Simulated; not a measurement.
# SnTe2Pb: the cost of one run

Program: an electronic-structure code. PAW datasets, plane waves. Values at 0 K without nuclear motion; spin polarisation is off, and the phase may be a hypothetical one.

## (1) The system as given

The unstrained cell was relaxed with r2SCAN; in each strained cell the atoms were relaxed again with r2SCAN. Names of k-points are those of the unstrained zone, where strain can split equivalent points. First state: -3.3 % strain along z alone.

The symmetry is P4/mmm (No. 123, tetragonal); a = 4.563 Å, c = 6.259 Å in the conventional setting, 32.58 Å³ an atom. Around Sn lie 6 Te at 3.13–3.23 Å; around Te lie 2 Sn at 3.13 Å and 4 Pb at 3.23 Å; around Pb lie 6 Te at 3.13–3.23 Å; around Te lie 2 Pb at 3.13 Å and 4 Sn at 3.23 Å.

As a file:

```
Sn Te Pb
1.0
     4.56310    0.00000    0.00000
     0.00000    4.56310    0.00000
     0.00000    0.00000    6.25862
Sn Te Pb
1 2 1
Direct
  0.00000 0.00000 0.00000
  0.00000 0.00000 0.50000
  0.50000 0.50000 0.00000
  0.50000 0.50000 0.50000
```

## (2) -3.3 % strain along z alone: PBE

The input, input.yaml:

```yaml
crystal:
  lattice:
    - [4.5630979915, 0.0, 0.0]
    - [0.0, 4.5630979915, 0.0]
    - [0.0, 0.0, 6.2586212776]
  atoms:
    - { symbol: Sn, position: [0.0, 0.0, 0.0] }
    - { symbol: Te, position: [0.0, 0.0, 0.5] }
    - { symbol: Pb, position: [0.5, 0.5, 0.5] }
    - { symbol: Te, position: [0.5, 0.5, 0.0] }
kpoints:
  mp_grid: { grid: [6, 6, 4] }
  band_path:
    path:
      - [0.0, 0.0, 0.0]
      - [0.0, 0.5, 0.0]
      - [0.5, 0.5, 0.0]
      - [0.0, 0.0, 0.5]
      - [0.0, 0.5, 0.5]
      - [0.5, 0.5, 0.5]
      - [-0.012288, -0.5, 0.486654]
      - [-0.001302, -0.5, 0.47526]
    npoints: 1
hamiltonian:
  xc: pbe
scf:
  occupations: { method: fermi_dirac, width: 0.02 }
  n_extra_bands: 5
output:
  forces: true
  stress: true
  eigenvalues: true
```

Command:

```
> dft run input.yaml --threads 4 --pin off --max-ram 3686MiB --backend cpu --events-out ev --progress --plain --runs-dir out
```

What time and memory should one allow on 4 threads of Arm Neoverse N1, shared host?

About 4.5 s, with a peak of 0.51 GiB.
